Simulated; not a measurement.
The cell is an ordered 8-atom cell of Al4SbP3 on the zincblende lattice (Pmm2); cell and atoms were relaxed with r2SCAN. It is orthorhombic, Pmm2 (No. 25); a = 3.992 Å, b = 8.000 Å, c = 5.635 Å in the conventional setting, 22.49 Å³ an atom. P is surrounded by 4 Al at 2.40 Å; Al is surrounded by 3 P at 2.36–2.40 Å and 1 Sb at 2.62 Å; P is surrounded by 4 Al at 2.36–2.40 Å; Al is surrounded by 4 P at 2.40 Å; Sb is surrounded by 4 Al at 2.59–2.62 Å; Al is surrounded by 2 P at 2.40 Å and 2 Sb at 2.59 Å.

```cif
data_structure
_symmetry_space_group_name_H-M 'Pmm2'
_symmetry_Int_Tables_number 25
_cell_length_a 3.9920
_cell_length_b 7.9996
_cell_length_c 5.6349
_cell_angle_alpha 90.000
_cell_angle_beta 90.000
_cell_angle_gamma 90.000
_cell_volume 179.95
loop_
_atom_site_label
_atom_site_type_symbol
_atom_site_symmetry_multiplicity
_atom_site_Wyckoff_symbol
_atom_site_fract_x
_atom_site_fract_y
_atom_site_fract_z
_atom_site_occupancy
P1 P 2 g 0.00000 0.23756 0.00060 1
Al1 Al 2 h 0.50000 0.22943 0.76374 1
P2 P 1 c 0.50000 0.00000 0.49971 1
Al2 Al 1 a 0.00000 0.00000 0.26203 1
Sb1 Sb 1 d 0.50000 0.50000 0.50153 1
Al3 Al 1 b 0.00000 0.50000 0.20807 1
```

4 runs of a plane-wave code on this cell differ in the functional (and in the settings that go with it). Levels are in eV from each run's valence top; v1 is the last filled band, c1 the first empty one.

Run A, mean stress +1.3 GPa (compression positive):
```
point     v4     v3     v2     v1    c1    c2
    Γ  -1.59  -0.76  -0.64  -0.07  0.57  1.32
    X  -2.72  -2.49  -2.03  -1.09  0.53  0.97
    S  -3.04  -2.64  -2.48  -2.27  1.92  1.94
    Y  -1.92  -1.57  -1.38   0.00  1.15  1.62
    Z  -1.92  -1.46  -1.26  -0.40  1.43  1.50
    U  -1.98  -1.54  -1.51  -1.04  1.32  1.87
```

Run B, mean stress -0.1 GPa (compression positive):
```
point     v4     v3     v2     v1    c1    c2
    Γ  -1.75  -0.82  -0.71  -0.08  1.15  1.98
    X  -2.97  -2.69  -2.22  -1.18  1.10  1.55
    S  -3.32  -2.86  -2.68  -2.43  2.57  2.57
    Y  -2.08  -1.67  -1.52   0.00  1.79  2.28
    Z  -2.11  -1.57  -1.36  -0.44  2.14  2.20
    U  -2.17  -1.69  -1.63  -1.14  2.02  2.61
```

Run C, mean stress 0.0 GPa (compression positive):
```
point     v4     v3     v2     v1    c1    c2
    Γ  -1.68  -0.81  -0.68  -0.08  0.85  1.63
    X  -2.85  -2.61  -2.13  -1.14  0.80  1.24
    S  -3.16  -2.74  -2.60  -2.35  2.22  2.24
    Y  -2.00  -1.62  -1.47   0.00  1.44  1.95
    Z  -2.00  -1.54  -1.32  -0.42  1.84  1.85
    U  -2.08  -1.62  -1.59  -1.09  1.73  2.31
```

Run D, mean stress -0.2 GPa (compression positive):
```
point     v4     v3     v2     v1    c1    c2
    Γ  -1.77  -0.82  -0.71  -0.08  1.82  2.67
    X  -3.01  -2.72  -2.25  -1.20  1.76  2.21
    S  -3.36  -2.89  -2.71  -2.45  3.25  3.25
    Y  -2.10  -1.68  -1.54   0.00  2.48  2.96
    Z  -2.14  -1.58  -1.37  -0.45  2.81  2.88
    U  -2.20  -1.70  -1.64  -1.16  2.69  3.29
```

Question: Match the runs to PBE, r2SCAN, HSE06, PBE0.

Answer: A is PBE, B is HSE06, C is r2SCAN, D is PBE0. In order of the gap: PBE 0.53, r2SCAN 0.80, HSE06 1.10, PBE0 1.76 eV.

The cell comes from a prototype generator: it can be a known phase or a hypothetical one. Spin polarisation is off.

Spin-orbit coupling is left out, which matters wherever the heavy atoms make up the band edges.

The program warns that its thresholds are loose for a hybrid's stress.

The meshes of the hybrids are coarse, so their gaps aren't converged to the digits shown.

Wall-clock times with 8 atoms in the input: PBE band structure, 5.3 s; r2SCAN single point, 5.6 s; PBE relaxation, 15 s; r2SCAN relaxation, 17 s; PBE0 single point, 45 s; HSE06 single point, 47 s. They ran on 4 threads of Intel Xeon 6975P-C (Granite Rapids). Launch command: `dft run input.yaml --threads 4 --pin off --max-ram 6451MiB --backend cpu --events-out ev --progress --plain --runs-dir out`. This isn't a like-for-like benchmark. The hosts were shared, so the times are rough. The program was a development build.
